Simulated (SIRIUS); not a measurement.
## CuO: single point with PBEint

CuO:

```
Cu O
1.0
     2.83633    0.00000    0.00000
    -1.41816    2.45633    0.00000
     0.00000    0.00000    2.76811
Cu O
1 1
Direct
  0.00000 0.00000 0.00000
  0.66667 0.33333 0.50000
```

Measurements of this composition are mostly on another form, of space group No. 15.

```json
{
  "Program": "SIRIUS 7.10.0",
  "Task": "single point",
  "Functional": "PBEint",
  "Potentials or basis": "PseudoDojo 0.4.1 PBE standard (scalar relativistic)",
  "Cutoff": "1254 eV",
  "Density cutoff": "5016 eV",
  "k mesh": "9 × 9 × 8",
  "Occupations": "fermi-dirac, width 0.05 eV",
  "Spin": "no spin polarisation"
}
```

| Item | Value |
| --- | --- |
| Pressure | -7.0 GPa |
| Band gap on the k mesh | none (metal or under the smearing width) |

Stress tensor (GPa, compression positive):
```
 -3.36   0.00   0.00
  0.00  -3.36   0.00
  0.00   0.00 -14.23
```

It took 51 s on 1 thread of Arm Neoverse V1 (shared host), peak memory 0.38 GiB.

Caveat: the potentials were made for another functional, which shifts forces and pressure; an odd number of electrons without spin polarisation forces a metal; a magnetic or distorted state may lie lower; the run has no spin polarisation; semilocal functionals often make such compounds metallic where correlation or magnetic order opens a gap, which also shifts bond lengths.
